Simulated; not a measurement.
```
Ba O
1.0
     0.00000    2.49638    2.49638
     2.49638    0.00000    2.49638
     2.49638    2.49638    0.00000
Ba O
1 1
Direct
  0.00000 0.00000 0.00000
  0.50000 0.50000 0.50000
```

PBE, hard PAW set made for 700 eV, wave cutoff 700 eV, 4×4×4 mesh, fixed fractional positions. No spin-orbit coupling. The pressure is 48.3 GPa and the gap on the mesh 0.39 eV.

(1) The cell is scaled evenly to 1.128 times its volume. What pressure and gap follow, and what mean bulk modulus do the two pressures imply?

## Answers

(1) 23.5 GPa, gap 1.18 eV; B = −ΔP/Δln V ≈ 206 GPa over this range.

The cell is a model at fixed atoms and needn't be the relaxed known crystal. The mesh is coarse, so these values aren't converged.
